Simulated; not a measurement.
## Sb7S: start and end of a relaxation

This trial cell of Sb7S was written down by chemical analogy (Pm-3m, No. 221). Its size is a guess.

start.xyz

```xyz
8
Lattice="6.0700 0.0000 0.0000 0.0000 6.0700 0.0000 0.0000 0.0000 6.0700" Properties=species:S:1:pos:R:3 pbc="T T T"
Sb    3.0350    0.0000    0.0000
Sb    0.0000    3.0350    0.0000
Sb    0.0000    0.0000    3.0350
Sb    3.0350    0.0000    3.0350
Sb    3.0350    3.0350    3.0350
Sb    0.0000    3.0350    3.0350
Sb    3.0350    3.0350    0.0000
S     0.0000    0.0000    0.0000
```

Computed with DFT PBE, scalar-relativistic, plane waves, PAW. Cutoff 420 eV, Gaussian smearing, Γ-centred meshes. Cell and atoms relax first on a coarse mesh, the cell is then made exact in the group found at 0.06 to 0.08 Å, and last on a converged mesh; the steps can't lower the symmetry of their start. No spin polarisation.

end.xyz

```xyz
8
Lattice="6.1379 0.0000 0.0000 0.0000 6.1379 0.0000 0.0000 0.0000 6.1379" Properties=species:S:1:pos:R:3 pbc="T T T"
Sb    3.0689    0.0000    0.0000
Sb    0.0000    3.0689    0.0000
Sb    0.0000    0.0000    3.0689
Sb    3.0689    0.0000    3.0689
Sb    3.0689    3.0689    3.0689
Sb    0.0000    3.0689    3.0689
Sb    3.0689    3.0689    0.0000
S     0.0000    0.0000    0.0000
```

The symmetry stays Pm-3m (No. 221). The volume per atom grows by 3.4 %, from 28.0 to 28.9 Å³. The shortest distance goes from 3.04 Å (Sb–S and Sb–Sb) to 3.07 Å (Sb–S and Sb–Sb).

```yaml
Volume_per_atom: 28.90 Å³
Density: 6.35 g/cm³
Formation_energy: +0.10 eV/atom
Gap_on_the_6×6×6_mesh_of_the_8-atom_cell: 0 eV (a metal)
```

Formation energies are uncorrected and refer to the elements' standard structures at the same level. It can't be a ground state, since the elements alone are lower.

The last run used Gaussian smearing of 0.10 eV. These runs have no spin–orbit coupling, which can matter for Sb. The reference form of S is held partly by dispersion forces, which this level lacks. Symmetry constrained the relaxation, so the result can be a saddle point. Another cell of the same search, in R-3m, lies 50 meV/atom lower, so this cell isn't the stable form at this level.

Run times: 3 of the runs behind this (PBE cell relaxation; inputs of 8 to 16 atoms) needed 43 s to 29 min of wall time each, on one thread of Intel Xeon at 2.5 GHz (Skylake/Cascade Lake). Launch command: `dft run input.yaml --threads 1 --pin off --max-ram 2560MiB --backend cpu --events-out ev --progress --plain --runs-dir out`. The hosts were shared with other jobs. The program was a development build.
